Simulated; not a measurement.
Computed with DFT PBE, scalar-relativistic, plane waves, PAW. Several structures of SiF were relaxed, and the powder pattern of one of them was computed from 10° to 70° in 2θ (λ = 1.5406 Å; lines under 1 % are left out).

Cu Kα1 powder pattern (kinematic, no thermal factors).
| 2θ (°) | relative intensity |
| --- | --- |
| 22.95 | 5 |
| 38.43 | 30 |
| 45.23 | 100 |
| 46.88 | 19 |
| 62.17 | 14 |
| 69.51 | 16 |

Question: Which structure gives it?
1.

```
Si F
1.0
     2.70242    0.00000    0.00000
    -1.35121    2.34036    0.00000
     0.00000    0.00000    3.87266
Si F
1 1
Cartesian
  1.3512 0.7801 0.0000
  0.0000 0.0000 1.9363
```

2.

```
Si F
1.0
     4.02776    0.00000    0.00000
    -2.01388    3.48814    0.00000
     0.00000    0.00000    8.05562
Si F
4 4
Direct
  0.66667 0.33333 0.09537
  0.66667 0.33333 0.40463
  0.33333 0.66667 0.59537
  0.33333 0.66667 0.90463
  0.00000 0.00000 0.00000
  0.33333 0.66667 0.25000
  0.00000 0.00000 0.50000
  0.66667 0.33333 0.75000
```

3.

```
Si F
1.0
     4.82126    0.00000    0.00000
     0.00000    2.52699    0.00000
     0.00000    0.00000    5.63389
Si F
2 2
Cartesian
  1.2053 1.2635 5.4514
  3.6159 1.2635 0.1825
  1.2053 0.0000 4.0268
  3.6159 0.0000 1.6071
```

Answer: 1. Its strongest line, at 2θ = 45.23°, has d = λ/(2 sin θ) = 2.003 Å and is the (1 0 1) reflection of the conventional P-6m2 cell with a = 2.702 Å, c = 3.873 Å. The others have their strongest lines at 42.4° (2); 15.7° (3).

The cells needn't be stable.
